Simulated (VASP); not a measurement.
The system is ZnGeAs2.

```xyz
4
Lattice="4.0477 0.0000 0.0000 0.0000 4.0477 0.0000 0.0000 0.0000 5.7339" Properties=species:S:1:pos:R:3 pbc="T T T"
Zn    0.0000    0.0000    0.0000
As    0.0000    2.0239    1.3891
As    2.0239    0.0000    4.3448
Ge    2.0239    2.0239    2.8670
```

The cell was built by a generator and needn't be a form met in nature.

```yaml
Program: VASP 6.6.1
Task: relaxation of cell and atoms
Functional: LDA
Potentials_or_basis: VASP PAW LDA potentials, release 64 (Zn, As, Ge_d)
Cutoff: 600 eV
k_mesh: 6 × 6 × 4
Occupations: fermi-dirac, width 0.02 eV
Spin: no spin polarisation
```

At the start: pressure -4.5 GPa; volume 23.49 Å³/atom.

Question: Where does the relaxation end?

Answer: Over 8 steps the energy falls by 25.2 meV/atom and the volume is 21.84 Å³/atom (-7.0 %); space group P-4m2 (No. 115, to 0.05 Å).

Step by step:
```tsv
step	energy change (eV)	largest force (eV/Å)	pressure (GPa)	volume (Å³)
1	0.0000	0.0814	-4.52	93.94
2	-0.0875	0.1028	1.92	85.23
3	-0.1000	0.0994	0.02	87.34
4	-0.1006	0.0394	0.02	87.33
5	-0.1007	0.0006	0.02	87.33
6	-0.1007	0.0003	-0.01	87.37
7	-0.1008	0.0001	-0.04	87.41
8	-0.1008	0.0012	-0.02	87.34
```

Final structure:
```cif
data_structure
_symmetry_space_group_name_H-M 'P 1'
_symmetry_Int_Tables_number 1
_cell_length_a 3.9546
_cell_length_b 3.9546
_cell_length_c 5.5849
_cell_angle_alpha 90.000
_cell_angle_beta 90.000
_cell_angle_gamma 90.000
_cell_volume 87.34
loop_
_atom_site_label
_atom_site_type_symbol
_atom_site_fract_x
_atom_site_fract_y
_atom_site_fract_z
_atom_site_occupancy
Zn1 Zn 0.00000 0.00000 0.00000 1
As1 As 0.00000 0.50000 0.24028 1
As2 As 0.50000 0.00000 0.75972 1
Ge1 Ge 0.50000 0.50000 0.50000 1
```

Run time: the LDA cell relaxation behind this (4 atoms in its input) took 3.2 min on one MPI rank of Intel Xeon Platinum 8488C (Sapphire Rapids). The command was `mpirun -np 1 vasp_std > vasp.out`. The host was shared with other jobs.
